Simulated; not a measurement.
Cd2SeO as one 4-atom ordering (P-4m2) on the zincblende lattice, relaxed with r2SCAN. It is tetragonal, P-4m2 (No. 115); a = 4.017 Å, c = 5.361 Å in the conventional setting, 21.63 Å³ an atom. Around O lie 4 Cd at 2.25 Å; around Cd lie 2 O at 2.25 Å and 2 Se at 2.62 Å; around Se lie 4 Cd at 2.62 Å.

The axes x, y and z are those of this cell:
```xyz
4
Lattice="4.0169 0.0000 0.0000 0.0000 4.0169 0.0000 0.0000 0.0000 5.3611" Properties=species:S:1:pos:R:3 pbc="T T T"
O     0.0000    0.0000    0.0000
Cd    0.0000    2.0085    4.3563
Se    2.0085    2.0085    2.6805
Cd    2.0085    0.0000    1.0048
```

Unstrained: With HSE06 the gap is 0.400 eV and direct, at Γ. Meshes: HSE06 4×4×4. Strains are changes of length per length, and xy shears are angles. After each strain the atoms were relaxed again with r2SCAN within the symmetry that the strain leaves, so tilts or polar shifts that break it weren't tested; points keep the names that they have in the unstrained zone. The cell comes from a prototype generator: it can be a known phase or a hypothetical one. Spin polarisation is off.

Question: Estimate what xy shear, engineering strain (angle) -5.89 % does to the gap.

Answer: HSE06: the gap goes from 0.400 to 0.328 eV (-0.072 eV); with HSE06 the top three valence levels at Γ, grouped 2+1 from the top over 473 meV, become 1+1+1 over 535 meV.

Spin-orbit coupling is left out.

The meshes of the hybrids are coarse, so their gaps aren't converged to the digits shown.

The splittings at Γ are without spin-orbit coupling, which regroups them where it is of like size or larger.

Time and hardware: 5 timed runs behind this (inputs of 4 atoms) needed 6.4 to 66 s of wall time each (median 27 s), on 2 to 4 threads of Intel Xeon 6975P-C (Granite Rapids), where recorded. Of these: r2SCAN relaxation, 27 s on 2 threads; HSE06 single point (2 runs), 36 to 66 s each on 2 to 4 threads. Each time covers all that its run computed. Some hosts were shared, and the program was a development build.
